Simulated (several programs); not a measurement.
## Many methods on one cell: PbFCl (Janus 2H monolayer)

A free-standing Janus 2H monolayer of PbFCl, relaxed with r2SCAN in the unnamed code, was computed with several methods. The sheet's in-plane cell has a = 3.893 Å, b = 3.893 Å (γ = 120.0°), and its outermost atoms lie 2.95 Å apart along the normal. Pb has 3 F at 2.51 Å and 3 Cl at 2.90 Å; F has 3 Pb at 2.51 Å and 1 Cl at 2.95 Å; Cl has 3 Pb at 2.90 Å and 1 F at 2.95 Å. (Calculated; spin-unpolarised; the phase may be known or hypothetical.)

```
CELL_PARAMETERS angstrom
3.89283 0.00000 0.00000
-1.94642 3.37129 0.00000
0.00000 0.00000 29.48773
ATOMIC_POSITIONS crystal
Pb 0.33333 0.66667 0.31327
F 0.66667 0.33333 0.35120
Cl 0.66667 0.33333 0.25117
```
The sheet repeats along a and b alone.

Gaps and times are for a single point on this cell. Times are rough, from shared hosts (Arm Neoverse V2), and each method has its own mesh and cell size. PM6 (MOPAC), PM7 (MOPAC), GFN1-xTB (tblite), GFN2-xTB (tblite) treat a cluster of cells at its zone centre, which samples few k points: where these miss a band edge, the gap comes out too large for that reason alone. Gaps from k meshes are read at a limited set of points (mesh, symmetry points, PBE's band edges), so each method's own least gap may be somewhat smaller. xTB and the PM methods were fitted mostly to molecules, and can miss a solid's gap by electronvolts. Minimal bases can be far off for gaps. Times of the plane-wave rungs are withheld (a dash), since they come from other jobs, hosts and meshes; the meshes of hybrids and Hartree-Fock don't converge their gaps to the digits shown. GLLB-SC's gap includes the derivative discontinuity. d marks a direct gap, i an indirect one (no mark: not told apart).

| method | kind | gap (eV) | atoms computed | processor time |
| --- | --- | --- | --- | --- |
| PM7 (MOPAC) | semi-empirical | 8.43 | cluster | – |
| PM6 (MOPAC) | semi-empirical | 6.93 | cluster | – |
| GFN1-xTB (tblite) | tight binding | 4.63 | cluster | – |
| GFN2-xTB (tblite) | tight binding | 4.13 | cluster | – |
| light PBE (260 eV, its own mesh) | light plane-wave | 3.54 i | 3 | 3.6 s |
| PBE/single zeta (GPAW) | small basis | 3.18 i | 3 | – |
| PBE | semilocal | 3.51 i | 3 | – |
| LDA | semilocal | 3.38 i | 3 | – |
| r2SCAN | semilocal | 3.83 i | 3 | – |
| GLLB-SC (GPAW) | model potential | 5.93 | 3 | – |
| PBE+SOC | semilocal | 3.19 i | 3 | – |
| PBE0 | hybrid | 5.19 i | 3 | – |
| Hartree-Fock | exact exchange | 10.45 i | 3 | – |
| r2SCANh | hybrid | 4.46 i | 3 | – |
| HSE06 | hybrid | 4.48 i | 3 | – |

Against HSE06 (4.48 eV) the nearest gap at the points sampled is that of r2SCANh (-0.02 eV) and the farthest that of Hartree-Fock (+5.98 eV). HSE06 is only a yardstick of convenience: for gaps this wide it usually falls short of measured ones, so a larger value can be the better one.

Only the rows marked +SOC include spin-orbit coupling.
